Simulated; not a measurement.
A generator proposed this cell of BaSi2.

```
Ba Si
1.0
     4.40908    0.00000    0.00000
    -2.20454    3.81838    0.00000
     0.00000    0.00000    4.78800
Ba Si
1 2
Direct
  0.00000 0.00000 0.00000
  0.33333 0.66667 0.41925
  0.66667 0.33333 0.58075
```

These are results of an electronic-structure code, DFT PBE, scalar-relativistic, plane waves, PAW, not measurements. Plane waves to 420 eV, a k mesh through Γ of 6×6×4 on the computed 3-atom cell and Gaussian smearing (0.10 eV); no spin polarisation.

The zero of energy is the elements' standard structures at the same level; no fitted shifts are applied.

Problem. What does a single point on this coarse mesh give?

Solution. The pressure is -2.2 GPa (the mean over three directions, positive in compression), the largest force is 0.54 eV/Å, and the energy is −0.25 eV/atom against the elements. The shortest distance is 2.66 Å.

Problem. Is it a good guess?

Solution. A fair one: relaxing gains about 0.11 eV/atom (the start's value is from the coarse mesh, so the gain is rough) in 13 ionic steps and ends at −0.37 eV/atom on the finer mesh. The symmetry stays P-3m1 (No. 164). The volume per atom shrinks by 5.1 %, from 26.9 to 25.5 Å³. The shortest distance goes from 2.66 Å (Si–Si) to 2.44 Å (Si–Si). The ratio c/a of the conventional cell changes by a factor of 1.21. Conventional cell: a = 4.071 Å, c = 5.331 Å. Ba is surrounded by 6 Si at 3.31 Å and 6 Si at 3.81 Å; around Si lie 3 Si at 2.44 Å and 3 Ba at 3.31 Å.

The last run used a 12×12×10 mesh (in the run's order of axes) for its 3-atom cell and Gaussian smearing of 0.10 eV. The relaxation can't lower the symmetry of the start, and the grade says only how near the guess is to its own end. A later test with randomly moved atoms came back to the same energy, though modes that don't fit the test's cell weren't probed.

Wall times with 3 atoms in the input, where recorded: PBE single point, 1.6 s; PBE cell relaxation (2 runs), 12 to 46 s each. They ran on one thread of Arm Neoverse V2. Launch command: `dft run input.yaml --threads 1 --pin off --max-ram 2048MiB --backend cpu --events-out ev --progress --plain --runs-dir out`. The times give a sense of scale, and aren't a controlled comparison. The hosts were shared, so the times are rough. The program was a development build.
